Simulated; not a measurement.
Equation of state of palladium, bcc

All numbers below come from DFT, r2SCAN, plane waves (500 eV) with PAW, scalar-relativistic. (PAW data from PBE, frozen cores regenerated.)

The cell is scaled uniformly from the relaxed one, with fractional coordinates and shape fixed. Energies are extrapolated to zero smearing, pressures are those at the given smearing. Magnetic state: spin not included.

```csv
V (Å³/atom),E − E₀ (meV/atom),P (GPa)
13.256,156.4,32.37
13.859,62.3,18.70
14.461,13.6,8.13
15.064,0.0,-0.03
15.667,13.4,-6.31
16.269,47.6,-11.11
16.872,97.7,-14.76
```

(1) Fit a third-order Birch-Murnaghan equation.

## Answers

(1) V₀ = 15.04 Å³/atom, B₀ = 180 GPa, B₀′ = 5.5.

Timing: 7 timed runs behind this (r2SCAN equation of state) took 4.7 to 8.7 s of wall time each (median 6.1 s), on one thread of Intel Xeon Platinum 8259CL (Skylake/Cascade Lake). Shared hosts; development build.
